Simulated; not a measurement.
All numbers below come from DFT PBE, scalar-relativistic, plane waves, PAW, and for the lanthanide a 4f-in-core norm-conserving potential. All cells share a 660 eV cutoff and Γ-centred k meshes spaced at most about 0.3 Å⁻¹ (about 0.25 or finer for metals, 2π included). No spin polarisation.

All energies are static (0 K, no zero-point motion).

Problem. Which of these relaxed structures of PrPb5 is the lowest in energy?
A.

Space group R-3m:H (No. 166). a = 6.606 Å, b = 6.606 Å, c = 15.737 Å, α = 90.00°, β = 90.00°, γ = 120.00°
| atom | site | symmetry | x | y | z |
| --- | --- | --- | --- | --- | --- |
| Pr | 3b | -3m | 0.3333 | 0.6667 | 0.1667 |
| Pb | 9e | .2/m | 0.1667 | 0.3333 | 0.3333 |
| Pb | 6c | 3m | 0.3333 | 0.6667 | 0.8032 |

B.

Space group R-3m:H (No. 166). a = 6.641 Å, b = 6.641 Å, c = 18.070 Å, α = 90.00°, β = 90.00°, γ = 120.00°
```csv
atom,site,symmetry,x,y,z
Pr,3b,-3m,0.3333,0.6667,0.1667
Pb,9d,.2/m,0.8333,0.6667,0.1667
Pb,6c,3m,0.0000,0.0000,0.3168
```

C.

Space group P6/mmm (No. 191). a = 5.655 Å, b = 5.655 Å, c = 6.834 Å, α = 90.00°, β = 90.00°, γ = 120.00°
```json
{"atom": "Pr", "site": "1b", "symmetry": "6/mmm", "x": "0.0000", "y": "0.0000", "z": "0.5000"}
{"atom": "Pb", "site": "4h", "symmetry": "3m.", "x": "0.3333", "y": "0.6667", "z": "0.7569"}
{"atom": "Pb", "site": "1a", "symmetry": "6/mmm", "x": "0.0000", "y": "0.0000", "z": "0.0000"}
```

D.

Space group P6/mmm (No. 191). a = 6.418 Å, b = 6.418 Å, c = 5.800 Å, α = 90.00°, β = 90.00°, γ = 120.00°
```
atom  site  symmetry       x       y       z
  Pr    1a     6/mmm  0.0000  0.0000  0.0000
  Pb    2c      -6m2  0.3333  0.6667  0.0000
  Pb    3g       mmm  0.5000  0.0000  0.5000
```

E.

Space group F-43m (No. 216). a = 9.231 Å, b = 9.231 Å, c = 9.231 Å, α = 90.00°, β = 90.00°, γ = 90.00°
```json
{"atom": "Pr", "site": "4b", "symmetry": "-43m", "x": "0.5000", "y": "0.0000", "z": "0.0000"}
{"atom": "Pb", "site": "16e", "symmetry": ".3m", "x": "0.3749", "y": "0.3749", "z": "0.1251"}
{"atom": "Pb", "site": "4d", "symmetry": "-43m", "x": "0.2500", "y": "0.2500", "z": "0.7500"}
```

Solution. C. The next of these, A, lies 58 meV/atom higher. Forms: C P6/mmm; A R-3m; E F-43m; D CaCu5 type, P6/mmm; B R-3m. Counting all near atoms (those within 1.25 times the shortest distance at each site; a plus sign parts nearer from farther groups; a slash parts the counts of unlike sites): C has Pr 14, Pb 11/14; A has Pr 6+6, Pb 6+6/16; E has Pr 16, Pb 6+6/16; D has Pr 6+12, Pb 8/12; B has Pr 8, Pb 4+3/8. All come from invented guesses.

These runs have no spin–orbit coupling, which can matter for Pb. Cells relaxed within their symmetry can be saddle points. Some types were kept out of the candidates beforehand, so the set may lack a known form.

The lanthanide is trivalent by construction, without f bands, f moments or other valences.
